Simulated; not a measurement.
# Two states of Sr$_{2}$Cu$_{3}$Se$_{2}$O$_{2}$

```xyz
9
Lattice="3.9109 0.0000 0.0000 1.7991 -9.2505 0.0000 0.0000 0.0000 16.0360" Properties=species:S:1:pos:R:3 pbc="T T T"
Sr    3.9757   -7.3843    1.8729
Sr    1.5579   -1.3371    2.6316
Cu    0.0852   -0.0937    0.3204
Se    2.0841   -5.4696    3.2932
Se    3.6905   -2.9740    1.0116
Cu    2.0003   -4.4196    1.3224
Cu    3.7192   -3.8986    2.9439
O     1.7671   -8.7502    2.3005
O     3.6898   -9.1622    0.2710
```

Method: r2SCAN, with U_eff = 6.22 eV on Cu d (all-electron-ortho-atomic projectors); PAW, plane waves to 500 eV, 5×2×1 (shifted by 0.5, 0.5, 0 steps) mesh, gaussian occupations (width 0.018 eV), atoms fixed.

State A: no moments (no spin polarisation). State B: Cu3 up (collinear spin).

Compare the two self-consistent states.

State B is lower by 28.8 meV an atom at zero smearing.

| state | free energy (meV/atom) | largest moment in a small sphere (μB) | net moment (μB/cell) | gap on mesh (eV) | pressure (GPa) | largest force (eV/Å) |
| --- | --- | --- | --- | --- | --- | --- |
| A | 28.6 | 0.00 | 0.00 | metal | 1.3 | 3.35 |
| B | 0.0 | 0.53 | 1.00 | 0.05 | 1.2 | 3.44 |

Origin: a slab in vacuum, so it need not be a known compound. Caveats: the exchange-correlation potential is rough where the density is thin; the k mesh is coarse if the cell is a metal; atoms or cell far from equilibrium; the gap is not wide against the smearing; stress is the mean over slab and vacuum; odd electron count without spin polarisation, so a magnetic state may lie lower.

Time and hardware: of two timed runs behind this (inputs of 9 atoms), the shorter took 76 s of wall time and the longer 2.8 min, on 4 threads (processor not recorded). The program was a development build.
